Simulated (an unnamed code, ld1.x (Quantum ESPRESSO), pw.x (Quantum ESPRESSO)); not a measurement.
## Hf (Z = 72): does the PAW potential hold in the solid?

```json
{
  "Element": "Hf",
  "Generator": "ld1.x (Quantum ESPRESSO) 7.5",
  "Type": "PAW",
  "Functional": "LDA (PW92)",
  "Relativity": "scalar-relativistic",
  "Frozen core": "[Kr] 4d10 4f14",
  "Valence charge": "12",
  "Reference configuration": "5s2 5p6 5d2 6s2 6p0",
  "Partial waves": "5s (bound): rcut 1.95, rcutus 2.30 bohr; 6s (bound): rcut 1.95, rcutus 2.30 bohr; 5p (bound): rcut 1.75, rcutus 1.90 bohr; 6p (bound, empty): rcut 1.75, rcutus 1.90 bohr; 5d (bound): rcut 1.75, rcutus 2.05 bohr; 5d channel at 3.1 Ry: rcut 1.75, rcutus 2.05 bohr",
  "Local potential": "all-electron potential smoothed inside 1.95 bohr (lloc = -2)",
  "Core correction": "none",
  "Augmentation charge": "PSQ, inside the norm-conserving radii"
}
```

Crystal test: sc Hf in pw.x 7.5, no spin, 12³ k-points, Fermi–Dirac smearing 0.01 Ry, cutoffs 50/400 Ry. The lattice is a test structure that the element need not adopt, and mesh and smearing are coarse.

pw.x input:

```
&control
  calculation='scf', prefix='x', pseudo_dir='./', outdir='./tmp', tstress=.true., disk_io='none'
/
&system
  ibrav=0, nat=1, ntyp=1, ecutwfc=50, ecutrho=400, nbnd=14,
  occupations='smearing', smearing='fd', degauss=0.01
/
&electrons
  conv_thr=1e-09, mixing_beta=0.4, electron_maxstep=70
/
ATOMIC_SPECIES
Hf 1.0 Hf.UPF
CELL_PARAMETERS angstrom
  2.83485347 0.00000000 0.00000000
  0.00000000 2.83485347 0.00000000
  0.00000000 0.00000000 2.83485347
ATOMIC_POSITIONS crystal
Hf 0.0000 0.0000 0.0000
K_POINTS automatic
12 12 12 0 0 0
```

```bash
pw.x < Hf.scf.in > Hf.scf.out
```

Task: How does the run end?

Result: It converges; the pressure is -2.40 GPa against -0.47 GPa from all-electron LAPW. This is a poor potential for the solid. Atomic configuration tests: test run stopped at test 3 of 9 (negative rho). The log shows:

```
     unit-cell volume          =     153.7406 (a.u.)^3
     number of electrons       =        12.00
     number of Kohn-Sham states=           14
     kinetic-energy cutoff     =      50.0000  Ry
     charge density cutoff     =     400.0000  Ry
     scf convergence threshold =      1.0E-09
     Exchange-correlation= SLA  PW   NOGX NOGC
     number of k points=    84  Fermi-Dirac smearing, width (Ry)=  0.0100
     iteration #  1     ecut=    50.00 Ry     beta= 0.40
     total energy              =    -678.15604861 Ry
     estimated scf accuracy    <       0.01260869 Ry
     iteration #  2     ecut=    50.00 Ry     beta= 0.40
     total energy              =    -678.15565152 Ry
     estimated scf accuracy    <       0.00264297 Ry
     iteration #  3     ecut=    50.00 Ry     beta= 0.40
     total energy              =    -678.15614359 Ry
     estimated scf accuracy    <       0.00021984 Ry
     iteration #  4     ecut=    50.00 Ry     beta= 0.40
     total energy              =    -678.15616961 Ry
     estimated scf accuracy    <       0.00006413 Ry
     [... 2 iterations left out ...]
     iteration #  7     ecut=    50.00 Ry     beta= 0.40
     total energy              =    -678.15617377 Ry
     estimated scf accuracy    <       0.00000001 Ry
     iteration #  8     ecut=    50.00 Ry     beta= 0.40
     total energy              =    -678.15617377 Ry
     estimated scf accuracy    <       0.00000003 Ry
     iteration #  9     ecut=    50.00 Ry     beta= 0.40
     total energy              =    -678.15617378 Ry
     estimated scf accuracy    <          2.5E-09 Ry
     iteration # 10     ecut=    50.00 Ry     beta= 0.40
     the Fermi energy is    13.4110 ev
!    total energy              =    -678.15617378 Ry
     estimated scf accuracy    <          1.9E-12 Ry
     smearing contrib. (-TS)   =      -0.00723328 Ry
     convergence has been achieved in  10 iterations
          total   stress  (Ry/bohr**3)                   (kbar)     P=      -23.99
     Message from routine punch:
     Nothing written, as per user request (disk_io='none')
```

Run time: one of the runs behind this took 1.6 s on one thread of Arm Neoverse V1. The host was shared, so the time is rough.
